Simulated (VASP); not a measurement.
# Si: parallel tempering

Si, Fd-3m (no. 227), 8 atoms in the cell. PBE, parallel tempering; PAW potentials Si (PBE set).

Ensemble: parallel tempering; Temperatures (K): 500, 550, 605, 666; Steps between swap attempts: 5.

## Input

01/INCAR:
```
GGA = PE
PREC = Normal
ENCUT = 250
EDIFF = 1e-05
NELMIN = 4
NELM = 60
ALGO = Normal
LREAL = Auto
LASPH = .TRUE.
ISMEAR = 0
SIGMA = 0.05
ISYM = 0
LWAVE = .FALSE.
LCHARG = .FALSE.
IBRION = 0
NSW = 400
POTIM = 2.0
ISIF = 2
RANDOM_SEED = 773943 0 0
MDALGO = 3
LANGEVIN_GAMMA = 20
IMAGES = 4
LTEMPER = .TRUE.
NTEMPER = 5
TEBEG = 500
TEEND = 500
```

02/INCAR:
```
GGA = PE
PREC = Normal
ENCUT = 250
EDIFF = 1e-05
NELMIN = 4
NELM = 60
ALGO = Normal
LREAL = Auto
LASPH = .TRUE.
ISMEAR = 0
SIGMA = 0.05
ISYM = 0
LWAVE = .FALSE.
LCHARG = .FALSE.
IBRION = 0
NSW = 400
POTIM = 2.0
ISIF = 2
RANDOM_SEED = 773944 0 0
MDALGO = 3
LANGEVIN_GAMMA = 20
IMAGES = 4
LTEMPER = .TRUE.
NTEMPER = 5
TEBEG = 550
TEEND = 550
```

03/INCAR:
```
GGA = PE
PREC = Normal
ENCUT = 250
EDIFF = 1e-05
NELMIN = 4
NELM = 60
ALGO = Normal
LREAL = Auto
LASPH = .TRUE.
ISMEAR = 0
SIGMA = 0.05
ISYM = 0
LWAVE = .FALSE.
LCHARG = .FALSE.
IBRION = 0
NSW = 400
POTIM = 2.0
ISIF = 2
RANDOM_SEED = 773945 0 0
MDALGO = 3
LANGEVIN_GAMMA = 20
IMAGES = 4
LTEMPER = .TRUE.
NTEMPER = 5
TEBEG = 605
TEEND = 605
```

04/INCAR:
```
GGA = PE
PREC = Normal
ENCUT = 250
EDIFF = 1e-05
NELMIN = 4
NELM = 60
ALGO = Normal
LREAL = Auto
LASPH = .TRUE.
ISMEAR = 0
SIGMA = 0.05
ISYM = 0
LWAVE = .FALSE.
LCHARG = .FALSE.
IBRION = 0
NSW = 400
POTIM = 2.0
ISIF = 2
RANDOM_SEED = 773946 0 0
MDALGO = 3
LANGEVIN_GAMMA = 20
IMAGES = 4
LTEMPER = .TRUE.
NTEMPER = 5
TEBEG = 666
TEEND = 666
```

INCAR:
```
SYSTEM = Si
GGA      = PE             ! functional
PREC     = Normal         ! precision mode
ENCUT    = 250            ! plane-wave cutoff, eV
EDIFF    = 1E-5           ! SCF threshold, eV
NELMIN   = 4            
NELM     = 60             ! most SCF steps
ALGO     = Normal         ! electronic algorithm
LREAL    = Auto         
LASPH    = .True.         ! aspherical terms in the spheres
ISMEAR   = 0              ! smearing method
SIGMA    = 0.05           ! smearing width, eV
ISYM     = 0            
LWAVE    = .False.        ! write WAVECAR
LCHARG   = .False.        ! write CHGCAR
IBRION   = 0              ! ionic algorithm
NSW      = 400            ! ionic steps
POTIM    = 2.0            ! step
ISIF     = 2              ! what is computed and relaxed
RANDOM_SEED= 773943 0 0   
MDALGO   = 3            
LANGEVIN_GAMMA= 20           
IMAGES   = 4            
LTEMPER  = .True.       
NTEMPER  = 5            
TEBEG    = 500          
TEEND    = 500           
```

KPOINTS:
```
k-points
0
Monkhorst-Pack
  2 2 2
```

01/POSCAR:
```
Si
1.0
    5.4437023730      0.0000000000      0.0000000000
    0.0000000000      5.4437023730      0.0000000000
    0.0000000000      0.0000000000      5.4437023730
Si
8
Direct
    0.5000000000      0.0000000000      0.5000000000
    0.2500000000      0.2500000000      0.2500000000
    0.5000000000      0.5000000000      0.0000000000
    0.2500000000      0.7500000000      0.7500000000
    0.0000000000      0.0000000000      0.0000000000
    0.7500000000      0.2500000000      0.7500000000
    0.0000000000      0.5000000000      0.5000000000
    0.7500000000      0.7500000000      0.2500000000
```

02/POSCAR:
```
Si
1.0
    5.4437023730      0.0000000000      0.0000000000
    0.0000000000      5.4437023730      0.0000000000
    0.0000000000      0.0000000000      5.4437023730
Si
8
Direct
    0.5000000000      0.0000000000      0.5000000000
    0.2500000000      0.2500000000      0.2500000000
    0.5000000000      0.5000000000      0.0000000000
    0.2500000000      0.7500000000      0.7500000000
    0.0000000000      0.0000000000      0.0000000000
    0.7500000000      0.2500000000      0.7500000000
    0.0000000000      0.5000000000      0.5000000000
    0.7500000000      0.7500000000      0.2500000000
```

03/POSCAR:
```
Si
1.0
    5.4437023730      0.0000000000      0.0000000000
    0.0000000000      5.4437023730      0.0000000000
    0.0000000000      0.0000000000      5.4437023730
Si
8
Direct
    0.5000000000      0.0000000000      0.5000000000
    0.2500000000      0.2500000000      0.2500000000
    0.5000000000      0.5000000000      0.0000000000
    0.2500000000      0.7500000000      0.7500000000
    0.0000000000      0.0000000000      0.0000000000
    0.7500000000      0.2500000000      0.7500000000
    0.0000000000      0.5000000000      0.5000000000
    0.7500000000      0.7500000000      0.2500000000
```

04/POSCAR:
```
Si
1.0
    5.4437023730      0.0000000000      0.0000000000
    0.0000000000      5.4437023730      0.0000000000
    0.0000000000      0.0000000000      5.4437023730
Si
8
Direct
    0.5000000000      0.0000000000      0.5000000000
    0.2500000000      0.2500000000      0.2500000000
    0.5000000000      0.5000000000      0.0000000000
    0.2500000000      0.7500000000      0.7500000000
    0.0000000000      0.0000000000      0.0000000000
    0.7500000000      0.2500000000      0.7500000000
    0.0000000000      0.5000000000      0.5000000000
    0.7500000000      0.7500000000      0.2500000000
```

Commands:
```
cat potpaw_PBE.64/Si/POTCAR > POTCAR
mpirun -np 4 vasp_std > vasp.out
```

## Result

Mean potential energy by target temperature, over all images (they swap their temperatures):

| Target temperature (K) | Mean potential energy (eV/atom) |
|---|---|
| 500 | -5.2811 |
| 550 | -5.2735 |
| 605 | -5.2690 |
| 666 | -5.2576 |

01/OSZICAR:
```
N       E                     dE             d eps       ncg     rms          rms(c)
DAV:   1     0.446770324871E+02    0.44677E+02   -0.78576E+03   168   0.687E+02
DAV:   2    -0.392542001818E+02   -0.83931E+02   -0.77675E+02   220   0.129E+02
DAV:   3    -0.433695175268E+02   -0.41153E+01   -0.40484E+01   224   0.279E+01
DAV:   4    -0.434357215089E+02   -0.66204E-01   -0.66080E-01   203   0.409E+00
DAV:   5    -0.434376608971E+02   -0.19394E-02   -0.19393E-02   216   0.587E-01    0.107E+01
DAV:   6    -0.429023241361E+02    0.53534E+00   -0.30002E-01   173   0.236E+00    0.661E+00
DAV:   7    -0.426603952550E+02    0.24193E+00   -0.63319E-01   168   0.359E+00    0.374E-01
DAV:   8    -0.426655019067E+02   -0.51067E-02   -0.28456E-02   168   0.867E-01    0.121E-01
DAV:   9    -0.426667391606E+02   -0.12373E-02   -0.16877E-03   240   0.230E-01    0.112E-01
DAV:  10    -0.426669721113E+02   -0.23295E-03   -0.44731E-04   173   0.113E-01    0.224E-02
DAV:  11    -0.426669726173E+02   -0.50597E-06   -0.69809E-06   144   0.139E-02
      1 T=   508. E= -.42141635E+02 F= -.42666973E+02 E0= -.42666973E+02  EK= 0.52534E+00 SP= 0.00E+00 SK= 0.00E+00
[... left out ...]
    399 T=   483. E= -.41484017E+02 F= -.41983226E+02 E0= -.41983226E+02  EK= 0.49921E+00 SP= 0.00E+00 SK= 0.00E+00
[... last step whole ...]
       N       E                     dE             d eps       ncg     rms          rms(c)
DAV:   1    -0.419457884416E+02    0.37436E-01   -0.34561E-02   178   0.136E+00    0.122E-01
DAV:   2    -0.419464263596E+02   -0.63792E-03   -0.65434E-03   208   0.425E-01    0.560E-02
DAV:   3    -0.419464014994E+02    0.24860E-04   -0.86431E-05   203   0.609E-02    0.405E-02
DAV:   4    -0.419463862180E+02    0.15281E-04   -0.81768E-05   208   0.460E-02    0.907E-03
DAV:   5    -0.419463874224E+02   -0.12044E-05   -0.15232E-05   155   0.209E-02
    400 T=   446. E= -.41485083E+02 F= -.41946387E+02 E0= -.41946387E+02  EK= 0.46130E+00 SP= 0.00E+00 SK= 0.00E+00
```

Limits: 800 fs of 8 atoms are too short for converged averages; the cell is only 5.4 Å across, so each atom moves in step with near copies of itself.

VASP 6.6.1 took 912 s on 4 cores (Intel Xeon Platinum 8488C (Sapphire Rapids)), a shared host.
